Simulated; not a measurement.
Computed with an electronic-structure code, DFT PBE, scalar-relativistic, plane waves, PAW. All cells share a 420 eV cutoff and Γ-centred k meshes spaced about 0.3 Å⁻¹ or finer (0.25 for metals, 2π included). These runs have no spin polarisation.

This relaxed NiGe₃ cell comes from a structure search over trial cells.

```cif
data_structure
_symmetry_space_group_name_H-M 'P4/mmm'
_symmetry_Int_Tables_number 123
_cell_length_a 2.8356
_cell_length_b 2.8356
_cell_length_c 8.5423
_cell_angle_alpha 90.000
_cell_angle_beta 90.000
_cell_angle_gamma 90.000
_cell_volume 68.69
loop_
_atom_site_label
_atom_site_type_symbol
_atom_site_symmetry_multiplicity
_atom_site_Wyckoff_symbol
_atom_site_fract_x
_atom_site_fract_y
_atom_site_fract_z
_atom_site_occupancy
Ni1 Ni 1 b 0.00000 0.00000 0.50000 1
Ge1 Ge 2 h 0.50000 0.50000 0.31759 1
Ge2 Ge 1 c 0.50000 0.50000 0.00000 1
```

Problem. Is it a true minimum?

Solution. As far as tested, yes. The phonons on a 4×4×1 q mesh of the computed 4-atom cell show no imaginary mode. (Phonon run: 12×12×4 k mesh, Gaussian smearing of 0.10 eV.) After random moves of the atoms it relaxes back. The optical modes at Γ run from 45 to 211 cm⁻¹. Ni has 8 Ge at 2.54 Å and 4 Ni at 2.84 Å; Ge on a site of symmetry 4mm has 4 Ni at 2.54 Å, 5 Ge at 2.71–2.84 Å and 1 Ge at 3.12 Å; Ge on a site of symmetry 4/mmm is surrounded by 6 Ge at 2.71–2.84 Å.

Spin polarisation was left out, though Ni can carry moments; a magnetic state may lie lower. Phonons of metals hang on the k mesh and the smearing.

Wall time of the runs, where recorded: PBE cell relaxation (4 atoms), 1.7 min on one thread; PBE phonon run, 11 min on 3 threads. They ran on Intel Xeon Platinum 8259CL (Skylake/Cascade Lake). Launch command of the longer: `dft run input.yaml --threads 3 --pin off --max-ram 7680MiB --backend cpu --events-out ev --progress --plain --runs-dir out`. The times give a sense of scale, and aren't a controlled comparison. The hosts were shared with other jobs. The program was a development build.
